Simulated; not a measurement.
# Two states of MnPtO2

```yaml
crystal:
  lattice:
    - [1.52167, 2.65635, -0.01158]
    - [-1.50718, 2.64798, 0.01078]
    - [-0.08526, -0.00177, 11.69877]
  atoms:
    - { symbol: Pt, position: [0.34207, 0.36858, 0.25495] }
    - { symbol: Pt, position: [0.66401, 0.68430, 0.75852] }
    - { symbol: Mn, position: [0.05238, 0.98394, 0.99947] }
    - { symbol: Mn, position: [0.00167, 0.00029, 0.49481] }
    - { symbol: O, position: [0.29744, 0.31895, 0.07109] }
    - { symbol: O, position: [0.64208, 0.70926, 0.58278] }
    - { symbol: O, position: [0.33132, 0.33435, 0.41078] }
    - { symbol: O, position: [0.66283, 0.67979, 0.91673] }
```

Level: PBE, with U_eff = 7.0 eV on Mn d (atomic projectors); 420 eV; 7×7×2 (shifted by 0, 0.5, 0 steps) mesh; fermi-dirac occupations (width 0.1 eV); the program, fixed geometry.

State A: Mn3 up, Mn4 down (collinear spin). State B: Mn3 up, Mn4 up (collinear spin).

Problem. Compare the two self-consistent states.

Solution. State B is lower by 6.3 meV an atom at zero smearing. So small a gap isn't resolved on this mesh where a state is a metal.

```tsv
state	free energy (meV/atom)	largest moment in a small sphere (μB)	net moment (μB/cell)	gap on mesh (eV)	pressure (GPa)	largest force (eV/Å)
A	6.3	3.79	0.13	metal	23.1	6.01
B	0.0	3.79	7.73	metal	23.0	6.14
```

Origin: a cell with some sites substituted, so it need not be a known compound. Caveats: another magnetic order, which this cell may not hold, can open a gap; the k mesh is coarse if the cell is a metal; atoms or cell far from equilibrium.

Time and hardware: of two timed runs behind this (inputs of 8 atoms), the shorter took 79 s of wall time and the longer 87 s, on one thread (processor not recorded). The program was a development build.
